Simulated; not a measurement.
**Structure optimisation: rhodium, bcc**

All numbers below come from DFT, PBE, plane waves (420 eV) with PAW, scalar-relativistic.

k-point mesh 15×15×15, Fermi-Dirac smearing 0.1 eV, no spin polarisation. Cell and atoms relax.

Starting structure:

```yaml
crystal:
  lattice:
    - [-1.5092612352, 1.5092612352, 1.5092612352]
    - [1.5092612352, -1.5092612352, 1.5092612352]
    - [1.5092612352, 1.5092612352, -1.5092612352]
  atoms:
    - { symbol: Rh, position: [0.0, 0.0, 0.0] }
hamiltonian:
  xc: pbe
  pseudopotentials:
    kind: paw
    paw:
      Rh: "pseudopotentials/Rh.paw"
basis:
  ecutwfc: 420
  fft_grid_basis: typed
kpoints:
  mp_grid: { grid: [15, 15, 15], shift: [0, 0, 0] }
magnetization:
  spin_polarized: false
scf:
  occupations: { method: fermi_dirac, width: 0.1 }
relax:
  max_steps: 60
  f_tol: 0.01
  cell: {}
```

**Question.** The pressure at the start is 14.0 GPa. By how much does the volume change?

**Answer.** From 13.75 to 14.50 Å³ per atom, 5.5 %. The final cell has a = 3.072 Å.

**Question.** How much energy does the relaxation gain?

**Answer.** 31.1 meV per atom.

Path of the relaxation (the plane waves are chosen anew near the end, which can shift the energy a little):

| step | E − E(final) (meV/atom) | V (Å³/atom) | P (GPa) | max force (eV/Å) |
| --- | --- | --- | --- | --- |
| 0 | 31.09 | 13.752 | 14.04 | 0.000 |
| 1 | 13.97 | 15.035 | -7.61 | 0.000 |
| 2 | 0.67 | 14.558 | -0.88 | 0.000 |
| 3 | 0.48 | 14.501 | 0.01 | 0.000 |
| 4 | 0.00 | 14.501 | -0.01 | 0.000 |

Run time: the PBE relaxation behind this took 6.9 s (wall time) on one thread of Intel Xeon Platinum 8259CL (Skylake/Cascade Lake). Launch command: `dft run input.yaml --threads 1 --pin off --max-ram 3584MiB --backend cpu --events-out ev --progress --plain --runs-dir out`. The host was shared with other jobs. The program was a development build.
